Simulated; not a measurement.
The calculation used DFT PBE, scalar-relativistic, plane waves, PAW. All cells share a 420 eV cutoff and Γ-centred k meshes spaced at most about 0.3 Å⁻¹ (2π included). No spin polarisation.

All energies are static (0 K, no zero-point motion).

Two relaxed structures of Al2GaN3:

A.

```
CELL_PARAMETERS angstrom
4.73627 -2.73321 0.00000
4.73627 2.73321 0.00000
0.00000 0.00000 5.10255
ATOMIC_POSITIONS crystal
Al 0.83358 0.50216 0.50026
Al 0.49784 0.16642 0.50026
Al 0.50216 0.83358 0.00026
Al 0.16642 0.49784 0.00026
Ga 0.16914 0.83086 0.50079
Ga 0.83086 0.16914 0.00079
N 0.16679 0.49071 0.37505
N 0.50929 0.83321 0.37505
N 0.82453 0.17547 0.38860
N 0.17547 0.82453 0.88860
N 0.49071 0.16679 0.87505
N 0.83321 0.50929 0.87505
```

B.

```
CELL_PARAMETERS angstrom
5.78944 -1.57916 0.00000
5.78944 1.57916 0.00000
-1.91606 0.00000 7.22934
ATOMIC_POSITIONS crystal
Al 0.05579 0.05579 0.61067
Al 0.11110 0.11110 0.22332
Al 0.77689 0.77689 0.55557
Al 0.44610 0.44610 0.88663
Ga 0.72284 0.72284 0.94226
Ga 0.39045 0.39045 0.27844
N 0.85270 0.85270 0.81475
N 0.51864 0.51864 0.14715
N 0.18157 0.18157 0.48502
N 0.23524 0.23524 0.09877
N 0.90475 0.90475 0.43630
N 0.56857 0.56857 0.75633
```

Question: Which arrangement of the elements on these sites is preferred, and by what margin?

Answer: A is lower, by 4 meV/atom. The two share one framework of sites and differ in which element sits where. A has Al and Ga ordered on wurtzite sites, space group Cmc2_1 (No. 36), 11.0 Å³/atom and a gap of 3.23 eV on its mesh; B has Al and Ga ordered on wurtzite sites, space group Cm (No. 8), 11.0 Å³/atom and a gap of 3.14 eV. Counting N atoms around Al and Ga (those within 1.25 times the shortest such distance or 1.15 times the sum of covalent radii), A and B both have Al 4, Ga 4. In A, Al has 4 N at 1.90–1.91 Å; around Ga lie 4 N at 1.97–1.98 Å; N on a site of symmetry 1 has 3 Al at 1.90–1.91 Å and 1 Ga at 1.97 Å; 1 more site not described. In B, Al on its first site is surrounded by 4 N at 1.89–1.92 Å; Ga on its first site is surrounded by 4 N at 1.95–1.98 Å; N on its first site is surrounded by 3 Al at 1.91 Å and 1 Ga at 1.98 Å; 9 more sites not described. Origin: A, invented; B, reached from a Materials Project cell.

Kohn–Sham gaps at this level usually fall short of measured ones. Cells relaxed within their symmetry can be saddle points.
